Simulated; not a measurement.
Theory: DFT PBE, scalar-relativistic, plane waves, PAW. Settings: cutoff 420 eV, Γ-centred meshes spaced at most about 0.3 Å⁻¹, and about 0.25 Å⁻¹ or finer for metals (2π included), Gaussian smearing. Spin is collinear.

These are static total energies at zero pressure.

Two forms of YF5 were relaxed alike.

1. (parallel moments up to 0.5 μB)

```
CELL_PARAMETERS angstrom
4.28554 0.00000 0.00000
-2.14277 3.71139 0.00000
0.00000 0.00000 4.45159
ATOMIC_POSITIONS crystal
Y 0.00000 0.00000 0.50000
F 0.00000 0.00000 0.00000
F 0.66667 0.33333 0.71230
F 0.66667 0.33333 0.28770
F 0.33333 0.66667 0.28770
F 0.33333 0.66667 0.71230
```

2. (parallel moments up to 0.3 μB)

```
CELL_PARAMETERS angstrom
4.10016 0.00000 0.00000
-2.05008 3.55084 0.00000
0.00000 0.00000 5.01776
ATOMIC_POSITIONS crystal
Y 0.00000 0.00000 0.00000
F 0.33333 0.66667 0.00000
F 0.66667 0.33333 0.00000
F 0.50000 0.00000 0.50000
F 0.50000 0.50000 0.50000
F 0.00000 0.50000 0.50000
```

Question: Which is lower in energy, and by how much?

Answer: Cell 1 is lower, by 225 meV/atom. Cell 1 has space group P6/mmm (No. 191), 11.8 Å³/atom and a gap of 0.11 eV on its mesh; cell 2 has space group P6/mmm (No. 191), 12.2 Å³/atom and no gap. Counting F atoms around Y (those within 1.25 times the shortest such distance or 1.15 times the sum of covalent radii, 1.27 where that leaves under three; a plus sign parts nearer from farther groups), cell 1 has Y 2+12 and cell 2 has Y 6. In cell 1, Y has 2 F at 2.23 Å and 12 F at 2.65 Å; around F on a site of symmetry 6/mmm lie 2 Y at 2.23 Å and 12 F at 2.79 Å; around F on a site of symmetry 3m lie 1 F at 1.89 Å, 4 F at 2.47–2.56 Å, 3 Y at 2.65 Å and 3 F at 2.79 Å. In cell 2, Y has 6 F at 2.37 Å; F on a site of symmetry -6m2 has 3 Y at 2.37 Å, 3 F at 2.37 Å and 6 F at 2.77 Å; F on a site of symmetry mmm has 4 F at 2.05 Å and 4 F at 2.77 Å (long against covalent radii, as for large ions). Both come from invented guesses.

Weakly bound directions are ill-defined at this level, which has no dispersion term (P6/mmm at 12.2 Å³/atom), and this can change margins and order among such cells. Kohn–Sham gaps at this level usually fall short of measured ones. The magnetic state reached may not be the lowest. Cells relaxed within their symmetry can be saddle points. Some structure types and database cells were kept out of the candidates from the start, so a known form may be missing.
